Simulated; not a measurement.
**YSb2BrO4, relaxation**

Run with:

```bash
dft run input.yaml --threads 2 --pin off --max-ram 2560MiB --backend cpu --events-out ev --progress --plain --runs-dir out
```

input.yaml:

```yaml
crystal:
  lattice:
    - [3.852073, 0.0, 0.0]
    - [0.0, 3.852073, 0.0]
    - [0.0, 0.0, 8.891401]
  atoms:
    - { symbol: O, position: [0.5, 0.0, 0.846] }
    - { symbol: O, position: [0.0, 0.5, 0.846] }
    - { symbol: O, position: [0.5, 0.0, 0.154] }
    - { symbol: O, position: [0.0, 0.5, 0.154] }
    - { symbol: "Y", position: [0.0, 0.0, 0.0] }
    - { symbol: Br, position: [0.0, 0.0, 0.5] }
    - { symbol: Sb, position: [0.5, 0.5, 0.7193] }
    - { symbol: Sb, position: [0.5, 0.5, 0.2807] }
  symmetry: { tolerance: 0.0003 }
kpoints:
  mp_grid: { grid: [8, 8, 4], shift: [0, 0, 0] }
magnetization:
  spin_polarized: false
scf:
  occupations: { method: fermi_dirac, width: 0.0551 }
  lower_state_search: "off"
hamiltonian:
  pseudopotentials: { kind: paw }
  xc: r2scan
basis:
  ecutwfc: 500
  fft_grid_basis: typed
relax:
  max_steps: 60
  f_tol: 0.03
output:
  forces: true
  stress: true
  eigenvalues: true
  bader: true
  populations: true
  elf: true
  write_potential: true
  volumetric_format: npy
  dos:
    e_range: [-12, 8]
    de: 0.05
    projected: { site_lists: { Br: [Br], O: [O], Sb: [Sb], "Y": ["Y"] } }
checkpoint:
  read: saved_state
```

Origin of the cell: a known structure type with other elements, at an estimated volume, so it need not be a known compound.

The saved state is a converged single point of the same cell.

Steps:

| step | ΔF (meV/atom) | max force component (eV/Å) | SCF iterations | step was |
| --- | --- | --- | --- | --- |
| 1 | 0.0 | 2.089 | 6 | accepted |
| 2 | -12.5 | 1.578 | 7 | accepted |
| 3 | -28.5 | 0.178 | 6 | accepted |
| 4 | -29.0 | 0.023 | 4 | accepted |
| 5 | -29.0 | 0.023 | 4 | accepted |

The starting structure.

Space group P4/mmm (No. 123); the run's cell has a = 3.852 Å, b = 3.852 Å, c = 8.891 Å, α = 90.00°, β = 90.00°, γ = 90.00°. Shortest distances: O–Sb 2.23 Å, O–Y 2.36 Å, O–O 2.72 Å, Br–Sb 3.35 Å.

After:

Space group P4/mmm (No. 123); the run's cell has a = 3.852 Å, b = 3.852 Å, c = 8.891 Å, α = 90.00°, β = 90.00°, γ = 90.00°. Shortest distances: O–Sb 2.18 Å, O–Y 2.37 Å, O–O 2.72 Å, Br–Sb 3.41 Å.

```
CELL_PARAMETERS angstrom
3.85207 0.00000 0.00000
0.00000 3.85207 0.00000
0.00000 0.00000 8.89140
ATOMIC_POSITIONS crystal
O 0.50000 0.00000 0.84472
O 0.00000 0.50000 0.84472
O 0.50000 0.00000 0.15528
O 0.00000 0.50000 0.15528
Y 0.00000 0.00000 0.00000
Br 0.00000 0.00000 0.50000
Sb 0.50000 0.50000 0.73046
Sb 0.50000 0.50000 0.26954
```

```yaml
Free_energy_lowered_by: 29.0 meV/atom
Final_pressure: -2.25 GPa
Relaxation_steps_listed: 5
Gap_on_the_mesh: 0.88 eV
```

Caveats: no spin-orbit coupling, though heavy elements are present; the SCF threshold is looser than advised for a stress; the relaxation held the start's symmetry, so the end may be a saddle point.

Time: 91 s on 2 threads of Intel(R) Xeon(R) Platinum 8375C CPU @ 2.90GHz (Ice Lake) (shared host), peak memory 1 GiB, from a saved density.
